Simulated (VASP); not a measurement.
# MgH₂: relaxation of the atoms

MgH₂, P1 (no. 1), 12 atoms in the cell. R2SCAN; PAW potentials Mg, H (PBE set).

What the run is for: geometry.

## Input

INCAR:
```
SYSTEM = MgH2
METAGGA = R2SCAN ; ISMEAR = 0
SIGMA = 0.03 ; LWAVE = .False.
LCHARG = .False. ; ISIF = 2
NSW = 120 ; PREC = Accurate
LASPH = .True. ; LREAL = .False.
ALGO = Normal ; EDIFF = 1E-7
NELM = 120 ; GGA_COMPAT = .False.
IBRION = 2 ; EDIFFG = -0.002
NELMIN = 4 ; ENCUT = 500
EFERMI = MIDGAP ; LMIXTAU = .True.
```

KPOINTS:
```
Automatic mesh
0
Gamma
  5 4 5
  0 0 0
```

POSCAR:
```
MgH2
1.0
    4.4790718700      0.0000000000      0.0000000000
    0.0000000000      5.3926223400      0.0000000000
    0.0000000000      0.0000000000      4.8955037800
Mg H
4 8
Direct
    0.0039080000      0.3351050000      0.7496070000
    0.4970100000      0.1693250000      0.2464270000
   -0.0009450000      0.6595640000      0.2521080000
    0.4932260000      0.8318640000      0.7532470000
    0.2688190000      0.1167340000      0.5842010000
    0.7846370000      0.3872060000      0.4165550000
    0.2314860000      0.3831890000      0.0812940000
    0.7244720000      0.1108860000      0.9188770000
    0.2782120000      0.8924010000      0.0770010000
    0.7790320000      0.6179250000      0.9177410000
    0.2249790000      0.6070250000      0.5827050000
    0.7132290000      0.8920330000      0.4126600000
```

Commands:
```
cat potpaw_PBE.64/Mg/POTCAR potpaw_PBE.64/H/POTCAR > POTCAR
mpirun -np 1 vasp_std > vasp.out
```

## Result

- Ionic steps: 20
- SCF steps in all: 160

Ionic steps:

| Step | Energy (eV) | Largest force (eV/A) | SCF steps |
|---|---|---|---|
| 1 | -47.37232 | 0.3553 | 18 |
| 2 | -47.40334 | 0.2086 | 11 |
| 3 | -47.41638 | 0.1414 | 11 |
| 4 | -47.41982 | 0.0968 | 8 |
| 5 | -47.42246 | 0.0550 | 11 |
| 6 | -47.42349 | 0.0425 | 9 |
| 7 | -47.42429 | 0.0332 | 9 |
| 8 | -47.42477 | 0.0205 | 8 |
| 9 | -47.42485 | 0.0304 | 8 |
| 10 | -47.42509 | 0.0146 | 7 |
| 11 | -47.42510 | 0.0133 | 6 |
| 12 | -47.42518 | 0.0079 | 8 |
| 13 | -47.42519 | 0.0082 | 6 |
| 14 | -47.42522 | 0.0048 | 6 |
| 15 | -47.42522 | 0.0049 | 6 |
| 16 | -47.42523 | 0.0025 | 6 |
| 17 | -47.42523 | 0.0035 | 6 |
| 18 | -47.42524 | 0.0020 | 6 |
| 19 | -47.42524 | 0.0024 | 4 |
| 20 | -47.42524 | 0.0008 | 6 |

VASP 6.6.1 took 1550 s on 1 core (Intel Xeon 6975P-C (Granite Rapids)), a shared host.
